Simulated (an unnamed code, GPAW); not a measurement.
# HfTeO with PBE in single-zeta orbitals from a Python script

These are simulated results from GPAW 26.7.0, not measurements. The cell was built from a prototype and was relaxed with r2SCAN in plane waves (unnamed code). It may be hypothetical. It is a single sheet, repeated along a and b, with vacuum along c. All runs are without spin polarisation.

In-plane lattice: a = 3.449 Å, b = 3.449 Å, γ = 120.0°; thickness between the outer nuclei 2.94 Å. Hf has 3 O at 2.16 Å and 3 Te at 2.89 Å; O has 3 Hf at 2.16 Å and 1 Te at 2.94 Å; Te has 3 Hf at 2.89 Å and 1 O at 2.94 Å.

The basis is minimal: single zeta, one radial function for each shell that the log's basis lists. It describes the filled bands fairly and the empty ones poorly.

run.py reads:

```python
import json
from ase import Atoms
from gpaw import GPAW, PW, FermiDirac

atoms = Atoms(['Hf', 'O', 'Te'],
              cell=[[3.448731, 0.0, 0.0], [-1.724366, 2.986689, -0.0], [0.0, 0.0, 30.799401]],
              scaled_positions=[[0.333333, 0.666667, 0.305758], [0.666667, 0.333333, 0.333173], [0.666667, 0.333333, 0.237709]],
              pbc=True)
calc = GPAW(mode='lcao', basis='sz(dzp)', h=0.2, xc='PBE', kpts={'size': (6, 6, 1), 'gamma': True},
            occupations=FermiDirac(0.02), maxiter=100, legacy_gpaw=True, txt='gpaw.txt')
atoms.calc = calc
res = {'energy': atoms.get_potential_energy(force_consistent=True)}
res['electrons'] = calc.get_number_of_electrons()
res['k'] = calc.get_ibz_k_points().tolist()
res['levels'] = [calc.get_eigenvalues(kpt=i).tolist() for i in range(len(res['k']))]
points = [[0.0, 0.0, 0.0], [0.5, 0.0, 0.0], [0.333333, 0.333333, 0.0]]
bands = calc.fixed_density(kpts=points, symmetry='off', txt='bands.txt')
res['points'] = [bands.get_eigenvalues(kpt=i).tolist() for i in range(len(points))]
json.dump(res, open('results.json', 'w'))
print('free energy (eV):', round(res['energy'], 5))
```

Command: `python run.py`.

The log gpaw.txt, trimmed of paths, versions and times, then the last line on the terminal. An iter line gives the energy in eV and the logarithms of the changes of orbitals (plane waves alone) and density (c: converged):

```
___ ___ ___ _ _ _
 |   |   |_  | | | |

 | | | | | . | | | |

 |__ |  _|___|_____|  26.7.0
 |___|_|

Input parameters:
  basis: sz(dzp)
  h: 0.2
  kpts: {gamma: True,
         size: (6, 6, 1)}
  maxiter: 100
  mode: lcao
  occupations: {fixmagmom: False,
                name: fermi-dirac,
                width: 0.02}
  xc: PBE

System changes: positions, numbers, cell, pbc, initial_charges, initial_magmoms

Initialize ...

species:
  Hf:
    name:    Hafnium
    Z:       72.0
    valence: 12
    core:    60
    charge:  0.0  # [|e|]
    compensation charges:
      type: gauss
      rc: 0.41  # [Å]
      lmax: 2
    cutoffs:
      filter: 2.36  # [Å]
      core: 4.02  # [Å]
    projectors
    | kind |    occ | energy [eV] | rcut [Å] |

    |------|--------|-------------|----------|

    |   5s |  2.000 |     -66.831 |    1.397 |

    |   6s |  2.000 |      -5.097 |    1.397 |

    |   5p |  6.000 |     -35.599 |    1.307 |

    |   6p |  0.000 |      -1.401 |    1.307 |

    |   5d |  2.000 |      -2.699 |    1.334 |

    |    d |        |      24.513 |    1.334 |

    LCAO basis set for Hf:
      Name: sz(dzp)
      Number of radial functions: 5
      Number of spherical harmonics: 13
        l=0, rc=3.5625 Bohr: 5s-sz confined orbital
        l=0, rc=9.5469 Bohr: 6s-sz confined orbital
        l=1, rc=4.3125 Bohr: 5p-sz confined orbital
        l=1, rc=13.4375 Bohr: 6p-sz confined orbital
        l=2, rc=8.5000 Bohr: 5d-sz confined orbital
      Number of RI-basis functions 0

  O:
    name:    Oxygen
    Z:       8.0
    valence: 6
    core:    2
    charge:  0.0  # [|e|]
    compensation charges:
      type: gauss
      rc: 0.21  # [Å]
      lmax: 2
    cutoffs:
      filter: 1.17  # [Å]
      core: 0.83  # [Å]
    projectors
    | kind |    occ | energy [eV] | rcut [Å] |

    |------|--------|-------------|----------|

    |   2s |  2.000 |     -23.961 |    0.688 |

    |   2p |  4.000 |      -9.029 |    0.598 |

    |    s |        |       3.251 |    0.688 |

    |    p |        |      18.182 |    0.598 |

    |    d |        |       0.000 |    0.619 |

    LCAO basis set for O:
      Name: sz(dzp)
      Number of radial functions: 2
      Number of spherical harmonics: 4
        l=0, rc=4.3438 Bohr: 2s-sz confined orbital
        l=1, rc=5.3906 Bohr: 2p-sz confined orbital
      Number of RI-basis functions 0

  Te:
    name:    Tellurium
    Z:       52.0
    valence: 6
    core:    46
    charge:  0.0  # [|e|]
    compensation charges:
      type: gauss
      rc: 0.36  # [Å]
      lmax: 2
    cutoffs:
      filter: 2.09  # [Å]
      core: 3.17  # [Å]
    projectors
    | kind |    occ | energy [eV] | rcut [Å] |

    |------|--------|-------------|----------|

    |   5s |  2.000 |     -15.089 |    1.180 |

    |   5p |  4.000 |      -5.955 |    1.196 |

    |    s |        |      12.123 |    1.180 |

    |    p |        |      21.256 |    1.196 |

    |    d |        |       0.000 |    1.238 |

    LCAO basis set for Te:
      Name: sz(dzp)
      Number of radial functions: 2
      Number of spherical harmonics: 4
        l=0, rc=6.2500 Bohr: 5s-sz confined orbital
        l=1, rc=8.0156 Bohr: 5p-sz confined orbital
      Number of RI-basis functions 0

Reference energy: -596717.651010  # eV

Spin-paired calculation

Convergence criteria:
 Maximum [total energy] change in last 3 cyles: 0.0005 eV / valence electron
 Maximum integral of absolute [dens]ity change: 0.0001 electrons / valence electron
 Maximum integral of absolute [eigenst]ate change: 4e-08 eV^2 / valence electron
 Maximum number of scf [iter]ations: 100
 (Square brackets indicate name in SCF output, whereas a 'c' in
 the SCF output indicates the quantity has converged.)

Symmetries present (total): 1

  ( 1  0  0)
  ( 0  1  0)
  ( 0  0  1)

36 k-points: 6 x 6 x 1 Monkhorst-Pack grid + [1/12,1/12,0.000000]
20 k-points in the irreducible part of the Brillouin zone
       k-points in crystal coordinates                weights
   0:     0.00000000    0.00000000    0.00000000          1/36
   1:     0.00000000    0.16666667    0.00000000          2/36
   2:     0.00000000    0.33333333    0.00000000          2/36
   3:     0.00000000    0.50000000    0.00000000          1/36
   4:     0.16666667   -0.33333333    0.00000000          2/36
   5:     0.16666667   -0.16666667    0.00000000          2/36
   6:     0.16666667    0.00000000    0.00000000          2/36
   7:     0.16666667    0.16666667    0.00000000          2/36
   8:     0.16666667    0.33333333    0.00000000          2/36
   9:     0.16666667    0.50000000    0.00000000          2/36
          ...
  19:     0.50000000    0.50000000    0.00000000          1/36

Wave functions: LCAO
  Diagonalizer: Serial LAPACK
  Atomic Correction: dense with blas
  Data-type: complex

Occupation numbers: Fermi-Dirac:
  width: 0.0200  # eV

Eigensolver
   LCAO using direct dense diagonalizer

Densities:
  Coarse grid: 16*16*152 grid
  Fine grid: 32*32*304 grid
  Total Charge: 0.000000

Density mixing:
  Method: separate
  Backend: msr1
  Linear mixing parameter: 0.05
  old densities: 10
  Width of damping distribution: 1.1
  Damping of long wavelength oscillations: 20

Hamiltonian:
  XC and Coulomb potentials evaluated on a 32*32*304 grid
  Using the PBE Exchange-Correlation functional
  Interpolation: tri-quintic (5. degree polynomial)
  Poisson solver: FastPoissonSolver using
    Stencil: 8*3+1=25 point O(h^6) finite-difference Laplacian
    FFT axes: [np.int64(0), np.int64(1), np.int64(2)]
    FST axes: []

XC parameters: PBE with 2 nearest neighbor stencil

Total number of cores used: 1

Number of atoms: 3
Number of atomic orbitals: 21
Number of bands in calculation: 19
Number of valence electrons: 24
Bands to converge: occupied
Positions:
   0 Hf    -0.000002    1.991127    9.417163    ( 0.0000,  0.0000,  0.0000)
   1 O      1.724367    0.995562   10.261529    ( 0.0000,  0.0000,  0.0000)
   2 Te     1.724367    0.995562    7.321295    ( 0.0000,  0.0000,  0.0000)

Unit cell:
           periodic     x           y           z      points  spacing
  1. axis:    yes    3.448731    0.000000    0.000000    16     0.1867
  2. axis:    yes   -1.724366    2.986689   -0.000000    16     0.1867
  3. axis:    yes    0.000000    0.000000   30.799401   152     0.2026

  Lengths:   3.448731   3.448732  30.799401
  Angles:   90.000000  90.000000 120.000004

Effective grid spacing dv^(1/3) = 0.2013

iter:   1   -19.806121        c
iter:   2   -19.236747        c -1.10
iter:   3   -18.701815        c -1.15
iter:   4   -18.359879        c -1.29
iter:   5   -18.361165        c -1.63
iter:   6   -18.345362        c -1.76
iter:   7   -18.341013        c -2.35
iter:   8   -18.339425c       c -2.42
iter:   9   -18.339388c       c -3.08
iter:  10   -18.339352c       c -3.19
iter:  11   -18.339351c       c -3.92
iter:  12   -18.339350c       c -4.29c

Converged after 12 iterations.

Energy contributions relative to reference atoms: (reference = -596717.651010)

Kinetic:        +30.089547
Potential:      -29.082871
External:        +0.000000
XC:             -19.892258
Entropy (-ST):   -0.000003
Local:           +0.546234
SIC:             +0.000000
--------------------------
Free energy:    -18.339352
Extrapolated:   -18.339350

Showing only first 2 kpts
 Kpt  Band  Eigenvalues  Occupancy
  0    10     -1.99999    0.00005
  0    11     -1.99895    0.00005
  0    12     -0.58951    0.00000
  0    13      0.78462    0.00000

  1    10     -3.49393    2.00000
  1    11     -2.45331    1.99999
  1    12     -0.92289    0.00000
  1    13      0.59367    0.00000

Fermi level: -2.21278

No gap
No difference between direct/indirect transitions

free energy (eV): -18.33935
```

The gap in the log is over the mesh alone; results.json adds the listed points. PBE in single-zeta orbitals gives no gap (an overlap of 0.42 eV at the points read). On the same cell, plane-wave PBE (unnamed code, 12×12×1 k points and the special points) gives no gap (an overlap of 0.44 eV at the points read) and r2SCAN no gap (an overlap of 0.28 eV at the points read); on shared hosts these took about 37 and 97 core-seconds on the 3-atom cell. Spin-orbit coupling, left out in all these runs, can cut or reorder the gap by tenths of an eV, up to about 1 eV with Pb or Bi.

Spin-orbit coupling is left out, which matters wherever the heavy atoms make up the band edges.
